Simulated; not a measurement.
# In2S3: the cost of one run

Method: DFT PBE, scalar-relativistic, plane waves, PAW.

1 further run of the same task is left out (set aside as unsound or not needed). Runs told in other sessions of the task aren't counted.

## (1) The system as given

The structure is hexagonal, space group P-6m2 (No. 187). Conventional cell: a = 3.843 Å, b = 3.843 Å, c = 10.639 Å, α = 90.00°, β = 90.00°, γ = 120.00°. Around In (site symmetry 3m) lie 6 S at 2.54 to 2.86 Å. Around S (site symmetry 3m) lie 3 In at 2.54 Å. S (site symmetry -6m2) is surrounded by 6 In at 2.86 Å.

Structure file:

```cif
data_structure
_symmetry_space_group_name_H-M 'P-6m2'
_symmetry_Int_Tables_number 187
_cell_length_a 3.8429
_cell_length_b 3.8429
_cell_length_c 10.6395
_cell_angle_alpha 90.000
_cell_angle_beta 90.000
_cell_angle_gamma 120.000
_cell_volume 136.07
loop_
_atom_site_label
_atom_site_type_symbol
_atom_site_symmetry_multiplicity
_atom_site_Wyckoff_symbol
_atom_site_fract_x
_atom_site_fract_y
_atom_site_fract_z
_atom_site_occupancy
In1 In 2 g 0.00000 0.00000 0.32973 1
S1 S 2 i 0.66667 0.33333 0.78632 1
S2 S 1 d 0.33333 0.66667 0.50000 1
```

The start is the relaxed end of an invented cell (made as: random cell by space group and Wyckoff sites (P-6m2, No. 187)), taken up again for a closer look.

## (2) A first look at the guess

input.yaml reads:

```yaml
crystal:
  lattice:
    - [3.8428862, 0.0, 0.0]
    - [-1.9214431, 3.3280371, 0.0]
    - [0.0, 0.0, 10.6394615]
  atoms:
    - { symbol: In, position: [0.0, 0.0, 0.329727] }
    - { symbol: In, position: [0.0, 0.0, 0.670273] }
    - { symbol: S, position: [0.6666667, 0.3333333, 0.786317] }
    - { symbol: S, position: [0.6666667, 0.3333333, 0.213683] }
    - { symbol: S, position: [0.3333333, 0.6666667, 0.5] }
basis:
  ecutwfc: 420
kpoints:
  mp_grid: { grid: [6, 6, 2] }
hamiltonian:
  xc: pbe
scf:
  occupations: { method: gaussian, width: 0.1 }
  lower_state_search: "off"
output:
  forces: true
  stress: true
  eigenvalues: true
```

Run with:

```bash
$ dft run input.yaml --threads 1 --pin off --max-ram 3072MiB --backend cpu --events-out ev --progress --plain --runs-dir out
```

What time and memory should one allow on 1 thread of Intel Xeon 6975P-C (Granite Rapids), shared host?

About 2.3 s, with a peak of 0.4 GiB.
